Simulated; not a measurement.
# Li3BrO: a single-point run

Wanted: a converged single-point run for Li3BrO, and a check of what comes out. The structure is shown as the input types it. The cell is built on a prototype (antiperovskite) and needn't be the phase found in nature.

Method: density functional or hybrid calculation with the settings of its input, plane waves (as first typed).

### 1 Starting point

It takes space group Pm-3m (No. 221, cubic). Conventional cell: a = 3.952 Å, b = 3.952 Å, c = 3.952 Å, α = 90.00°, β = 90.00°, γ = 90.00°. Br (site symmetry m-3m) has 12 Li at 2.79 Å as nearest neighbours. O (site symmetry m-3m) has 6 Li at 1.98 Å as nearest neighbours. Li (site symmetry 4/mmm) has 2 O at 1.98 Å and 4 Br at 2.79 Å and 8 Li at 2.79 Å as nearest neighbours.

As a file:

```cif
data_structure
_symmetry_space_group_name_H-M 'Pm-3m'
_symmetry_Int_Tables_number 221
_cell_length_a 3.9523
_cell_length_b 3.9523
_cell_length_c 3.9523
_cell_angle_alpha 90.000
_cell_angle_beta 90.000
_cell_angle_gamma 90.000
_cell_volume 61.74
loop_
_atom_site_label
_atom_site_type_symbol
_atom_site_symmetry_multiplicity
_atom_site_Wyckoff_symbol
_atom_site_fract_x
_atom_site_fract_y
_atom_site_fract_z
_atom_site_occupancy
Br1 Br 1 a 0.00000 0.00000 0.00000 1
O1 O 1 b 0.50000 0.50000 0.50000 1
Li1 Li 3 c 0.50000 0.50000 0.00000 1
```

### 2 The run

Input file input.yaml:

```yaml
crystal:
  lattice:
    - [3.9522714928, 0.0, 0.0]
    - [0.0, 3.9522714928, 0.0]
    - [0.0, 0.0, 3.9522714928]
  atoms:
    - { symbol: Br, position: [0.0, 0.0, 0.0] }
    - { symbol: O, position: [0.5, 0.5, 0.5] }
    - { symbol: Li, position: [0.5, 0.5, 0.0] }
    - { symbol: Li, position: [0.5, 0.0, 0.5] }
    - { symbol: Li, position: [0.0, 0.5, 0.5] }
kpoints:
  mp_grid: { grid: [4, 4, 4] }
hamiltonian:
  xc: pbesol
scf:
  occupations: { method: fixed }
  n_extra_bands: 5
  max_iter: 96
output:
  forces: true
  stress: true
  eigenvalues: true
basis:
  ecutwfc: 120
```

The run is started by

```console
> dft run input.yaml --threads 4 --pin off --max-ram 4608MiB --backend cpu --events-out ev --progress --plain --runs-dir out
```

Q: Will this input give a usable result? If not, why, and what should change?

This run ends as converged, with warnings (cutoff below recommended). Its log warns: «basis.ecutwfc = 120 eV is below the records' recommended 420 eV ...»

In the input, basis.ecutwfc is 120. With so few plane waves the basis is incomplete by a wide margin. The potentials' recommended cutoff is 420 eV.

Run again and compare: delete basis.ecutwfc (the default then holds).

Timing: of two timed runs behind this (inputs of 5 atoms), the shorter took 0.41 s of wall time and the longer 0.67 s, on 4 threads of Arm Neoverse N1. Among them: PBEsol single point, 0.67 s. The hosts were shared with other jobs. The program was a development build.
